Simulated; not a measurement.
Input, command and steps of a relaxation.

```yaml
crystal:
  lattice:
    - [0.0, 3.1341575712, 3.1341575712]
    - [3.1341575712, 0.0, 3.1341575712]
    - [3.1341575712, 3.1341575712, 0.0]
  atoms:
    - { symbol: Na, position: [0.0, 0.0, 0.0] }
    - { symbol: Ag, position: [0.25, 0.25, 0.25] }
    - { symbol: Ag, position: [0.75, 0.75, 0.75] }
basis:
  ecutwfc: 420
kpoints:
  mp_grid: { grid: [6, 6, 6] }
hamiltonian:
  xc: pbe
scf:
  occupations: { method: gaussian, width: 0.1 }
  lower_state_search: "off"
output:
  forces: true
  stress: true
  eigenvalues: true
relax:
  adjacent_minimum: "off"
  f_tol: 0.04
  max_steps: 70
  cell: { stress_tol: 0.4 }
```

```bash
dft run input.yaml --threads 1 --pin off --max-ram 2560MiB --backend cpu --events-out ev --progress --plain --runs-dir out
```

Theory: DFT PBE, scalar-relativistic, plane waves, PAW.

Of 4 frames 4 are shown, positions in Å and forces in eV/Å; the SCF threshold varies from step to step. Steps run on the plane waves of an earlier cell, with a Pulay correction in the pressure. The basis is chosen afresh for the last frame, the zero of the energies, and at times for earlier ones too; energy and pressure step there, also at an unchanged geometry.

```xyz
3
Lattice="0.0000 3.1342 3.1342 3.1342 0.0000 3.1342 3.1342 3.1342 0.0000" Properties=species:S:1:pos:R:3:forces:R:3 pbc="T T T" step=1 free_energy_over_end_meV_per_atom=56.93 pressure_GPa=6.03
Na    0.0000    0.0000    0.0000    0.0000    0.0000    0.0000
Ag    1.5671    1.5671    1.5671    0.0000    0.0000    0.0000
Ag    4.7012    4.7012    4.7012    0.0000    0.0000    0.0000
3
Lattice="0.0000 3.2582 3.2582 3.2582 0.0000 3.2582 3.2582 3.2582 0.0000" Properties=species:S:1:pos:R:3:forces:R:3 pbc="T T T" step=2 free_energy_over_end_meV_per_atom=4.11 pressure_GPa=1.26
Na    0.0000    0.0000    0.0000    0.0000    0.0000    0.0000
Ag    1.6291    1.6291    1.6291    0.0000    0.0000    0.0000
Ag    4.8873    4.8873    4.8873    0.0000    0.0000    0.0000
3
Lattice="0.0000 3.2944 3.2944 3.2944 0.0000 3.2944 3.2944 3.2944 0.0000" Properties=species:S:1:pos:R:3:forces:R:3 pbc="T T T" step=3 free_energy_over_end_meV_per_atom=0.52 pressure_GPa=0.33
Na    0.0000    0.0000    0.0000    0.0000    0.0000    0.0000
Ag    1.6472    1.6472    1.6472    0.0000    0.0000    0.0000
Ag    4.9416    4.9416    4.9416    0.0000    0.0000    0.0000
3
Lattice="0.0000 3.2944 3.2944 3.2944 0.0000 3.2944 3.2944 3.2944 0.0000" Properties=species:S:1:pos:R:3:forces:R:3 pbc="T T T" step=4 free_energy_over_end_meV_per_atom=0.00 pressure_GPa=0.32
Na    0.0000    0.0000    0.0000    0.0000    0.0000    0.0000
Ag    1.6472    1.6472    1.6472    0.0000    0.0000    0.0000
Ag    4.9416    4.9416    4.9416    0.0000    0.0000    0.0000
```

The start puts this composition into another compound's structure type, which needn't suit it. At the end the space group is Fm-3m (tolerance 0.05 Å).

It took 6 s on 1 thread of Arm Neoverse V2 (shared host), peak memory 0.33 GiB.

The k mesh is coarse.